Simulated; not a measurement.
# Kick test of a cell of ScTi3N3

The structure comes from a generated guess, relaxed at this level; another structure or a mixture of phases may lie lower.

Level of theory: DFT PBE, scalar-relativistic, plane waves, PAW. Cutoff 420 eV; k points 10×10×4 on the computed 7-atom cell (Γ-centred); Gaussian smearing, width 0.10 eV; no spin polarisation.

The cell below (7 atoms, space group P4/mmm (No. 123)) is relaxed within its symmetry.

```
Sc Ti N
1.0
     3.01289    0.00000    0.00000
     0.00000    3.01289    0.00000
     0.00000    0.00000    8.78809
Sc Ti N
1 3 3
Direct
  0.00000 0.00000 0.50000
  0.00000 0.00000 0.00000
  0.50000 0.50000 0.22865
  0.50000 0.50000 0.77135
  0.50000 0.50000 0.00000
  0.00000 0.00000 0.24983
  0.00000 0.00000 0.75017
```

For the test it was strained at random (σ = 1.5 % a component), the atoms were moved at random (σ = 0.15 Å), and all was relaxed again on a coarse 8×8×4 mesh (in the run’s order of axes) with 0.20 eV smearing, with no symmetry imposed.

Question: What happens?

Answer: It returns, within 1 meV/atom of the unmoved cell on that mesh and with the same symmetry when read at 0.1 Å. So it is stable against the distortions that fit this cell and that this random move excites. Modes that don't fit the cell aren't tested.

Wall time of the runs with 7 atoms in the input, where recorded: PBE single point, 9.1 s; PBE cell relaxation (2 runs), 67 s to 5.1 min each. They ran on one thread of Arm Neoverse V1. Each time covers all that its run computed. The hosts were shared with other jobs. The program was a development build.
